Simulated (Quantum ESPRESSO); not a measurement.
**Mo2C: relaxation of the atoms with PBE+D3**

Mo2C, a sheet with vacuum:

```xyz
3
Lattice="2.9951 0.0000 0.0000 -1.4975 2.5938 0.0000 0.0000 0.0000 28.2830" Properties=species:S:1:pos:R:3 pbc="T T T"
Mo    0.0000    1.7292    7.3358
Mo    1.4976    0.8646    9.6643
C     0.0000    0.0000    8.4999
```

The cell was built by a generator and needn't be a form met in nature.

| Quantity | Value |
| --- | --- |
| Program | Quantum ESPRESSO 7.5 |
| Task | relaxation of the atoms |
| Functional | PBE |
| Dispersion | D3 |
| Potentials or basis | GBRV 1.5 PBE |
| Cutoff | 612 eV |
| Density cutoff | 3674 eV |
| k mesh | 6 × 6 × 1 |
| Occupations | fermi-dirac, width 0.05 eV |
| Spin | no spin polarisation |
| Boundary across the vacuum | none |
| Most ionic steps | 30 |
| Forc conv thr | 0.001 Ry/bohr |
| Etot conv thr | 0.0001 Ry |
| Upscale | 10 |
| Ion dynamics | bfgs |
| Mixing mode | local-TF |
| Mixing beta | 0.3 |
| Most SCF iterations | 150 |
| SCF threshold | 6e-08 Ry |

* Energy gained by relaxing: 1.9 meV/atom
* Ionic steps: 4
* Band gap on the k mesh: none (metal or under the smearing width)

Step by step:
```
step  energy change (eV)  largest force (eV/Å)
   1              0.0000                0.3617
   2             -0.0041                0.1945
   3             -0.0058                0.0147
   4             -0.0058                0.0001
```

Final structure:
```
Mo C
1.0
     2.99508    0.00000    0.00000
    -1.49754    2.59381    0.00000
     0.00000    0.00000   28.28305
Mo C
2 1
Direct
  0.33333 0.66667 0.25879
  0.66667 0.33333 0.34227
  0.00000 0.00000 0.30053
```

Levels at points of the mesh, in eV from the Fermi level:
```csv
k point,band 12,band 13,band 14,band 15,band 16,band 17,band 18,band 19,band 20,band 21
"(0.00, 0.00, 0.00)",-4.87,-2.13,-1.35,-1.35,-0.72,-0.69,0.13,0.13,1.17,1.17
"(0.00, -0.50, 0.00)",-4.86,-4.12,-0.32,-0.27,1.20,1.20,1.30,1.89,2.34,2.59
"(-0.50, 0.00, 0.00)",-4.86,-4.12,-0.32,-0.27,1.20,1.20,1.30,1.89,2.34,2.59
"(0.50, -0.50, 0.00)",-4.86,-4.12,-0.32,-0.27,1.20,1.20,1.30,1.89,2.34,2.59
```

Run time: 120 s on 2 MPI ranks on Arm Neoverse V2 (shared host), peak memory 0.64 GiB a rank.

Caveat: the k mesh is coarse (spacing up to 0.40 Å⁻¹), so the values aren't converged.
